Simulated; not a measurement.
Level of theory: DFT PBE, scalar-relativistic, plane waves, PAW. Settings: cutoff 420 eV, Γ-centred meshes spaced at most about 0.3 Å⁻¹, and about 0.25 Å⁻¹ or finer for metals (2π included), Gaussian smearing. Collinear spin in cells that started with moments and kept them past the coarse steps, no spin elsewhere.

Temperature and zero-point effects are left out.

Two relaxed structures of Mg2NiSe3:

A. (site moments Ni -0.8, 0.8; Se -0.1, 0.1 μB) Space group P-6m2 (No. 187), hexagonal, a = 3.833 Å, c = 18.111 Å. Mg on its first site is surrounded by 6 Se at 2.74 Å and 2 Mg at 3.24 Å; Mg on its second site has 6 Se at 2.74–2.76 Å, 1 Ni at 2.87 Å and 1 Mg at 3.24 Å; around Ni lie 6 Se at 2.53–2.58 Å, 1 Ni at 2.64 Å and 1 Mg at 2.87 Å; Se on a site of symmetry 3m has 6 Mg at 2.74 Å; Se on a site of symmetry -6m2 has 6 Ni at 2.58 Å; 2 more sites not described.

B. (no spin) Space group I4/mmm (No. 139), tetragonal, a = 3.807 Å, c = 15.775 Å. Around Mg lie 6 Se at 2.61–2.80 Å; Ni is surrounded by 2 Se at 2.48 Å and 4 Se at 2.69 Å; Se on a site of symmetry 4/mmm is surrounded by 2 Mg at 2.61 Å and 4 Ni at 2.69 Å; around Se on a site of symmetry 4mm lie 1 Ni at 2.48 Å and 5 Mg at 2.70–2.80 Å.

Question: Which is lower in energy, and by how much?

Answer: A is lower, by 66 meV/atom. A has Mg and Ni ordered on nickel arsenide sites, space group P-6m2 (No. 187), 19.2 Å³/atom and a gap of 0.30 eV on its mesh; B has Mg and Ni ordered on rock salt sites, space group I4/mmm (No. 139), 19.1 Å³/atom and no gap. Their magnetic states differ too, which can make part of the margin. Both come from invented guesses.

Kohn–Sham gaps at this level usually fall short of measured ones. No Hubbard U is applied to the 3d shell of Ni. The magnetic state reached may not be the lowest. Trial moments died out on the coarse mesh in I4/mmm; another magnetic start might hold. Cells relaxed within their symmetry can be saddle points. Some candidate types were left out of the draw beforehand, so a known form may be missing.

Wall times, where recorded: PBE single point (6 atoms), 49 s; PBE cell relaxation (2 runs, 6 to 12 atoms), 6.2 to 17 min each. They ran on one thread of Arm Neoverse V2. Launch command: `dft run input.yaml --threads 1 --pin off --max-ram 2560MiB --backend cpu --events-out ev --progress --plain --runs-dir out`. The times give a sense of scale, and aren't a controlled comparison. The hosts were shared with other jobs. The program was a development build.
